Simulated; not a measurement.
Input deck for the program, then the block of the output on the nuclei.

The cell is an entry of the Crystallography Open Database (COD), relaxed with PBE at fixed cell and then changed (z compressed by 3 %, ions relaxed).

```yaml
crystal:
  lattice:
    - [2.5745011249, 1.4863889175, 4.4109101]
    - [-2.5745011249, 1.4863889175, 4.4109101]
    - [0.0, -2.972777835, 4.4109101]
  atoms:
    - { symbol: Ti, position: [0.846125937, 0.846125937, 0.846125937], spin: 1.0 }
    - { symbol: Ti, position: [0.653874063, 0.653874063, 0.653874063], spin: 1.0 }
    - { symbol: Ti, position: [0.153874063, 0.153874063, 0.153874063], spin: 1.0 }
    - { symbol: Ti, position: [0.346125937, 0.346125937, 0.346125937], spin: 1.0 }
    - { symbol: O, position: [0.0628175079, 0.4371824921, 0.75] }
    - { symbol: O, position: [0.75, 0.0628175079, 0.4371824921] }
    - { symbol: O, position: [0.4371824921, 0.75, 0.0628175079] }
    - { symbol: O, position: [0.9371824921, 0.5628175079, 0.25] }
    - { symbol: O, position: [0.25, 0.9371824921, 0.5628175079] }
    - { symbol: O, position: [0.5628175079, 0.25, 0.9371824921] }
magnetization:
  spin_polarized: true
kpoints:
  mp_grid: { grid: [9, 9, 9] }
scf:
  occupations: { method: fermi_dirac, width: 0.05 }
hamiltonian:
  xc: pbe
  pseudopotentials: { kind: paw }
output:
  forces: true
  stress: true
  populations: true
  efg:
    quadrupole_moments_barn: { Ti: 0.247, O: -0.02558 }
    contact_densities: true
relax:
  f_tol: 0.02
  max_steps: 60
```

```sh
dft run input.yaml --threads 4 --pin off --max-ram 8192MiB --backend cpu --events-out ev --progress --plain --runs-dir out
```

The run relaxes the ions first, and the block belongs to the relaxed positions.

Of the output, the block on the nuclei alone is shown; the set-up, the SCF iterations, energies, forces and stress are cut. One atom of each set with nearly equal values is shown.

```
--- PAW observables at the nuclei: V_zz in 10²¹ V/m², potentials from the cell's mean, atoms counted from 1 ---
  atom   1  Ti V_zz =    -1.536175   η = 0.0000   by run symmetry: allowed   C_q = -9.1747 MHz
            electrostatic potential = -2530.436110 V   contact ρ = 56785.018224 e/Å³   contact ρ_s (e/Å³): all electrons -0.000001, valence -0.000000
  atom   5  O  V_zz =    -2.627015   η = 0.2388   by run symmetry: allowed   C_q = +1.6249 MHz
            electrostatic potential = -626.442046 V   contact ρ = 2156.628871 e/Å³   contact ρ_s (e/Å³): all electrons +0.000000, valence +0.000000
```

The relaxation (4 steps) took 49 s of wall time (3.1 min of CPU time) and 1.1 GiB at its peak, on 4 threads of Intel Xeon Platinum 8259CL CPU @ 2.50GHz (Skylake/Cascade Lake) (x86_64; 16 cores open to the job, memory cap 8.0 GiB, no GPU), a shared host with a load of 0.4 a core.

With no gap above 0.1 eV, as in a metal, the gradients can converge slowly in k. Semilocal functionals can leave a metal where correlation in the d or f shell opens a gap in the real compound, and that would change the values at and beside Ti. At this changed cell the PBE pressure is 8 GPa. The start moments die out, and the run ends without spin.
